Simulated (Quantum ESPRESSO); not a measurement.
Set up this calculation in Quantum ESPRESSO 7.5, as the native input.

- Task: single point
- Functional: PBE
- Potentials or basis: GBRV 1.5 PBE
- Cutoff: 612 eV
- Density cutoff: 4898 eV
- k mesh: 2 × 1 × 2
- Occupations: gaussian, width 0.05 eV
- Spin: collinear spin, antiferromagnetic start
- Starting moments: [1.0, 0.0, 0.0, 0.0, -1.0, -0.0, -0.0, -0.0] μB
- Fixed moment: 0 μB
- Hubbard terms: Ti d U = 4 eV
- Hubbard projectors: ortho-atomic
- Double: 1
- Start of the occupations: random1
- Moments locked: total
- Magnetic state asked for: afm_doubled
- Symmetry: off
- Formal shell electrons: 1 d1, 5 d1
- Iterations with occupations held: 8
- Nosym: yes
- SCF threshold: 2e-06 Ry
- Most SCF iterations: 100
- Mixing ndim: 20
- Mixing beta: 0.7

The system is TiCl3.

```xyz
8
Lattice="4.9928 0.0000 0.0000 0.0000 9.9857 0.0000 0.0000 0.0000 4.9928" Properties=species:S:1:pos:R:3 pbc="T T T"
Ti    0.0000    0.0000    0.0000
Cl    2.4964    0.0000    0.0000
Cl    0.0000    0.0000    2.4964
Cl    0.0000    2.4964    0.0000
Ti    0.0000    4.9928    0.0000
Cl    2.4964    4.9928    0.0000
Cl    0.0000    4.9928    2.4964
Cl    0.0000    7.4893    0.0000
```

The cell comes from a database or a generator and needn't be the stable form of this composition.

One way to write it, as run:

pw.in

```
&CONTROL
  calculation = 'scf'
  prefix = 'pwscf'
  outdir = './tmp'
  pseudo_dir = './pseudo'
  tprnfor = .true.
  disk_io = 'nowf'
/
&SYSTEM
  ibrav = 0
  nat = 8
  ntyp = 4
  ecutwfc = 45
  ecutrho = 360
  nbnd = 47
  occupations = 'smearing'
  smearing = 'gaussian'
  degauss = 0.00367493
  nspin = 2
  starting_magnetization(1) = 0.0833
  starting_magnetization(2) = 0
  starting_magnetization(3) = -0.0833
  starting_magnetization(4) = -0
  tot_magnetization = 0
  nosym = .true.
/
&ELECTRONS
  conv_thr = 2d-06
  electron_maxstep = 100
  mixing_beta = 0.7
  mixing_ndim = 20
  startingpot = 'file'
  mixing_fixed_ns = 8
/
ATOMIC_SPECIES
Ti1   47.8670 ti_pbe_v1.4.uspp.F.UPF
Cl1   35.4500 cl_pbe_v1.4.uspp.F.UPF
Ti2   47.8670 ti_pbe_v1.4.uspp.F.UPF
Cl2   35.4500 cl_pbe_v1.4.uspp.F.UPF
CELL_PARAMETERS angstrom
   4.9928486400    0.0000000000    0.0000000000
   0.0000000000    9.9856972800    0.0000000000
   0.0000000000    0.0000000000    4.9928486400
ATOMIC_POSITIONS crystal
Ti1    0.0000000000    0.0000000000    0.0000000000
Cl1    0.5000000000    0.0000000000    0.0000000000
Cl1    0.0000000000    0.0000000000    0.5000000000
Cl1    0.0000000000    0.2500000000    0.0000000000
Ti2    0.0000000000    0.5000000000    0.0000000000
Cl2    0.5000000000    0.5000000000    0.0000000000
Cl2    0.0000000000    0.5000000000    0.5000000000
Cl2    0.0000000000    0.7500000000    0.0000000000
K_POINTS automatic
2 1 2 0 0 0
HUBBARD {ortho-atomic}
U Ti1-3d 4.0
U Ti2-3d 4.0
```

start.in

```
&CONTROL
  calculation = 'scf'
  prefix = 'pwscf'
  outdir = './tmp'
  pseudo_dir = './pseudo'
  disk_io = 'nowf'
/
&SYSTEM
  ibrav = 0
  nat = 8
  ntyp = 4
  ecutwfc = 45
  ecutrho = 360
  nbnd = 47
  occupations = 'smearing'
  smearing = 'gaussian'
  degauss = 0.00367493
  nspin = 2
  starting_magnetization(1) = 0.0833
  starting_magnetization(2) = 0
  starting_magnetization(3) = -0.0833
  starting_magnetization(4) = -0
  tot_magnetization = 0
  nosym = .true.
/
&ELECTRONS
  conv_thr = 2d-06
  electron_maxstep = 1
  mixing_beta = 0.7
  mixing_ndim = 20
  scf_must_converge = .false.
/
ATOMIC_SPECIES
Ti1   47.8670 ti_pbe_v1.4.uspp.F.UPF
Cl1   35.4500 cl_pbe_v1.4.uspp.F.UPF
Ti2   47.8670 ti_pbe_v1.4.uspp.F.UPF
Cl2   35.4500 cl_pbe_v1.4.uspp.F.UPF
CELL_PARAMETERS angstrom
   4.9928486400    0.0000000000    0.0000000000
   0.0000000000    9.9856972800    0.0000000000
   0.0000000000    0.0000000000    4.9928486400
ATOMIC_POSITIONS crystal
Ti1    0.0000000000    0.0000000000    0.0000000000
Cl1    0.5000000000    0.0000000000    0.0000000000
Cl1    0.0000000000    0.0000000000    0.5000000000
Cl1    0.0000000000    0.2500000000    0.0000000000
Ti2    0.0000000000    0.5000000000    0.0000000000
Cl2    0.5000000000    0.5000000000    0.0000000000
Cl2    0.0000000000    0.5000000000    0.5000000000
Cl2    0.0000000000    0.7500000000    0.0000000000
K_POINTS automatic
2 1 2 0 0 0
HUBBARD {ortho-atomic}
U Ti1-3d 4.0
U Ti2-3d 4.0
```

occup.txt

```
 0.0026 -0.0084  0.0242  0.0418 -0.0126
-0.0084  0.0274 -0.0789 -0.1366  0.0410
 0.0242 -0.0789  0.2272  0.3935 -0.1182
 0.0418 -0.1366  0.3935  0.6813 -0.2047
-0.0126  0.0410 -0.1182 -0.2047  0.0615
 0.0000  0.0000  0.0000  0.0000  0.0000
 0.0000  0.0000  0.0000  0.0000  0.0000
 0.0000  0.0000  0.0000  0.0000  0.0000
 0.0000  0.0000  0.0000  0.0000  0.0000
 0.0000  0.0000  0.0000  0.0000  0.0000
 0.0000  0.0000  0.0000  0.0000  0.0000
 0.0000  0.0000  0.0000  0.0000  0.0000
 0.0000  0.0000  0.0000  0.0000  0.0000
 0.0000  0.0000  0.0000  0.0000  0.0000
 0.0000  0.0000  0.0000  0.0000  0.0000
 0.0000  0.0000  0.0000  0.0000  0.0000
 0.0000  0.0000  0.0000  0.0000  0.0000
 0.0000  0.0000  0.0000  0.0000  0.0000
 0.0000  0.0000  0.0000  0.0000  0.0000
 0.0000  0.0000  0.0000  0.0000  0.0000
 0.0000  0.0000  0.0000  0.0000  0.0000
 0.0000  0.0000  0.0000  0.0000  0.0000
 0.0000  0.0000  0.0000  0.0000  0.0000
 0.0000  0.0000  0.0000  0.0000  0.0000
 0.0000  0.0000  0.0000  0.0000  0.0000
 0.0000  0.0000  0.0000  0.0000  0.0000
 0.0000  0.0000  0.0000  0.0000  0.0000
 0.0000  0.0000  0.0000  0.0000  0.0000
 0.0000  0.0000  0.0000  0.0000  0.0000
 0.0000  0.0000  0.0000  0.0000  0.0000
 0.0000  0.0000  0.0000  0.0000  0.0000
 0.0000  0.0000  0.0000  0.0000  0.0000
 0.0000  0.0000  0.0000  0.0000  0.0000
 0.0000  0.0000  0.0000  0.0000  0.0000
 0.0000  0.0000  0.0000  0.0000  0.0000
 0.0000  0.0000  0.0000  0.0000  0.0000
 0.0000  0.0000  0.0000  0.0000  0.0000
 0.0000  0.0000  0.0000  0.0000  0.0000
 0.0000  0.0000  0.0000  0.0000  0.0000
 0.0000  0.0000  0.0000  0.0000  0.0000
 0.0000  0.0000  0.0000  0.0000  0.0000
 0.0000  0.0000  0.0000  0.0000  0.0000
 0.0000  0.0000  0.0000  0.0000  0.0000
 0.0000  0.0000  0.0000  0.0000  0.0000
 0.0000  0.0000  0.0000  0.0000  0.0000
 0.4866  0.2428  0.4349 -0.0050  0.0414
 0.2428  0.1212  0.2170 -0.0025  0.0206
 0.4349  0.2170  0.3886 -0.0045  0.0370
-0.0050 -0.0025 -0.0045  0.0001 -0.0004
 0.0414  0.0206  0.0370 -0.0004  0.0035
 0.0000  0.0000  0.0000  0.0000  0.0000
 0.0000  0.0000  0.0000  0.0000  0.0000
 0.0000  0.0000  0.0000  0.0000  0.0000
 0.0000  0.0000  0.0000  0.0000  0.0000
 0.0000  0.0000  0.0000  0.0000  0.0000
 0.0000  0.0000  0.0000  0.0000  0.0000
 0.0000  0.0000  0.0000  0.0000  0.0000
 0.0000  0.0000  0.0000  0.0000  0.0000
 0.0000  0.0000  0.0000  0.0000  0.0000
 0.0000  0.0000  0.0000  0.0000  0.0000
 0.0000  0.0000  0.0000  0.0000  0.0000
 0.0000  0.0000  0.0000  0.0000  0.0000
 0.0000  0.0000  0.0000  0.0000  0.0000
 0.0000  0.0000  0.0000  0.0000  0.0000
 0.0000  0.0000  0.0000  0.0000  0.0000
 0.0000  0.0000  0.0000  0.0000  0.0000
 0.0000  0.0000  0.0000  0.0000  0.0000
 0.0000  0.0000  0.0000  0.0000  0.0000
 0.0000  0.0000  0.0000  0.0000  0.0000
 0.0000  0.0000  0.0000  0.0000  0.0000
 0.0000  0.0000  0.0000  0.0000  0.0000
 0.0000  0.0000  0.0000  0.0000  0.0000
 0.0000  0.0000  0.0000  0.0000  0.0000
 0.0000  0.0000  0.0000  0.0000  0.0000
 0.0000  0.0000  0.0000  0.0000  0.0000
 0.0000  0.0000  0.0000  0.0000  0.0000
 0.0000  0.0000  0.0000  0.0000  0.0000
 0.0000  0.0000  0.0000  0.0000  0.0000
 0.0000  0.0000  0.0000  0.0000  0.0000
 0.0000  0.0000  0.0000  0.0000  0.0000
```

Potentials or basis: GBRV 1.5 PBE.

Run with:

```sh
$ OMP_NUM_THREADS=1 mpirun -n 2 pw.x -in start.in > start.out
$ cp occup.txt tmp/pwscf.save/occup.txt
$ OMP_NUM_THREADS=1 mpirun -n 2 pw.x -in pw.in > pw.out
```

It gave:

| Property | Result |
| --- | --- |
| Net moment | 0.00 μB per cell |
| Absolute moment | 2.18 μB per cell |
| Site moments | Ti +0.86, -0.86; Cl -0.01, +0.00, +0.01 μB |
| Valence electrons inside the program's atomic spheres | Ti 9.49; Cl 5.51, 5.52 |

Caveat: the k mesh is coarse (spacing up to 0.63 Å⁻¹), so the values aren't converged; the total moment is fixed, so each spin has its own Fermi level.

Run time: 8.4 min on 2 MPI ranks on Intel(R) Xeon(R) 6975P-C (Granite Rapids), with other jobs on the host, peak memory 0.94 GiB a rank.
